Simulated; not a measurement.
The cell is SrZrO₃ on the sites of the cubic perovskite structure (relaxed group Pm-3m); cell and atoms were relaxed with r2SCAN. The symmetry is Pm-3m (No. 221, cubic); conventional cell a = 4.148 Å, 14.27 Å³ an atom. Sr has 12 O at 2.93 Å; Zr has 6 O at 2.07 Å; O has 2 Zr at 2.07 Å and 4 Sr at 2.93 Å.

```
Sr Zr O
1.0
     4.14766    0.00000    0.00000
     0.00000    4.14766    0.00000
     0.00000    0.00000    4.14766
Sr Zr O
1 1 3
Direct
  0.00000 0.00000 0.00000
  0.50000 0.50000 0.50000
  0.50000 0.00000 0.50000
  0.50000 0.50000 0.00000
  0.00000 0.50000 0.50000
```

4 runs of a PAW code on this cell differ in the functional (and in the settings that go with it). Levels are in eV from each run's valence top; v1 is the last filled band, c1 the first empty one.

Run A, mean stress 0.0 GPa (compression positive):

| point | v2 | v1 | c1 | c2 |
| --- | --- | --- | --- | --- |
| Γ | -0.31 | -0.31 | 3.90 | 3.90 |
| X | -0.46 | -0.46 | 4.33 | 6.43 |
| M | -0.77 | -0.07 | 6.43 | 6.43 |

Run B, mean stress +2.8 GPa (compression positive):

| point | v2 | v1 | c1 | c2 |
| --- | --- | --- | --- | --- |
| Γ | -0.29 | -0.29 | 3.36 | 3.36 |
| X | -0.43 | -0.43 | 3.79 | 5.89 |
| M | -0.73 | -0.07 | 5.88 | 5.88 |

Run C, mean stress -1.3 GPa (compression positive):

| point | v2 | v1 | c1 | c2 |
| --- | --- | --- | --- | --- |
| Γ | -0.40 | -0.40 | 5.62 | 5.62 |
| X | -0.57 | -0.57 | 6.08 | 8.37 |
| M | -0.94 | -0.07 | 8.37 | 8.37 |

Run D, mean stress -1.3 GPa (compression positive):

| point | v2 | v1 | c1 | c2 |
| --- | --- | --- | --- | --- |
| Γ | -0.40 | -0.40 | 4.86 | 4.86 |
| X | -0.57 | -0.57 | 5.32 | 7.59 |
| M | -0.94 | -0.07 | 7.58 | 7.58 |

Question: Match the runs to PBE, r2SCAN, HSE06, PBE0.

Answer: A is r2SCAN, B is PBE, C is PBE0, D is HSE06. In order of the gap: PBE 3.36, r2SCAN 3.90, HSE06 4.86, PBE0 5.62 eV. The stress vanishes for r2SCAN, which relaxed the cell.

No spin polarisation. The prototype was imposed, so other structures may be more stable.

The stress of a hybrid is loosely converged in these runs.

The meshes of the hybrids are coarse, so their gaps aren't converged to the digits shown.

Wall time of the runs with 5 atoms in the input: PBE band structure, 1.8 s on 2 threads; r2SCAN single point, 2.4 s on 2 threads; PBE relaxation, 4.8 s on 2 threads; r2SCAN relaxation, 6.3 s on 2 threads; HSE06 single point, 40 s on one NVIDIA H100 GPU, with 2 threads; PBE0 single point, 42 s on one NVIDIA H100 GPU, with 2 threads. They ran on 2 threads of AMD EPYC 7R13 (Zen 3), plus one NVIDIA H100 GPU for 2 of the runs. This isn't a like-for-like benchmark. The hosts were shared with other jobs. The program was a development build.
